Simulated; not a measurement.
Ba started on an In site in bixbyite In2O3, 80 atoms, charge 0 (first site at 0.534, 0.500, 0.250 in fractions of the cell)

All numbers come from an electronic-structure code (PAW, plane waves, no spin–orbit coupling) at the single k point (¼, ¼, ¼) without its symmetry partners. The atoms were relaxed with PBEsol in a fixed cell; other functionals are single points on those atoms unless said otherwise. The valence top and gap of the host come from its small cell on a dense mesh, with the band extrema sought between the mesh points, lined up by the mean potential, PBEsol gap 1.04 eV, HSE06 (atoms relaxed with HSE06) gap 2.59 eV.

Cell: a = 10.161 Å, b = 10.161 Å, c = 10.161 Å, α = 90.00°, β = 90.00°, γ = 90.00°.

Nearest atoms after relaxation, from the placed atom (for vacancies from the middle of the vacant sites): O at 2.37 Å, O at 2.38 Å, O at 2.50 Å, O at 2.50 Å, O at 2.50 Å, O at 2.50 Å, In at 3.44 Å, In at 3.44 Å.

Chemical potentials μ are those of reference phases of the elements at zero temperature by the same functional (the usual solids, diamond for C, grey Sn, and the molecules H2, N2, O2, F2, Cl2, Br2 and S8).

| functional | E(defect) − E(host) − Σ nμ + q·E_VBM (eV) | monopole (eV) | alignment (eV) | formation energy at E_F = VBM (eV) | moment (μB) | wall time, shared host |
| --- | --- | --- | --- | --- | --- | --- |
| PBEsol | 1.01 | 0.00 | 0.00 | 1.01 | 1.0 | 7 s on NVIDIA GB200 (relaxation) |
| HSE06 (atoms relaxed with HSE06) | 1.58 | 0.00 | 0.00 | 1.58 | 1.0 | 2.6 min on NVIDIA GB200 (relaxation) |

HSE06 (atoms relaxed with HSE06) one-electron levels near the gap (the ten most localised at most), from the host's valence top:

| level (eV) | spin | filling | atoms sharing it | element of the atom with most weight |
| --- | --- | --- | --- | --- |
| -0.06 | up | 1.00 | 37.8 | spread |
| -0.01 | down | 1.00 | 35.4 | spread |
| 0.04 | up | 1.00 | 36.9 | spread |
| 0.07 | up | 1.00 | 37.9 | spread |
| 0.09 | down | 1.00 | 27.8 | spread |
| 0.17 | up | 1.00 | 26.9 | spread |
| 0.17 | down | 1.00 | 27.0 | spread |
| 0.26 | up | 1.00 | 7.9 | O |
| 0.27 | down | 1.00 | 7.9 | O |
| 1.81 | down | 0.00 | 2.1 | O |

PBEsol tends to spread a hole over several anions where a hybrid would trap it on one, and single points on PBEsol atoms lack that distortion.

All elements are taken at their own reference at once; growth conditions shift these energies, within the limits that competing phases set.

One k point and a cell of this size can leave errors of several tenths of an eV in such numbers.
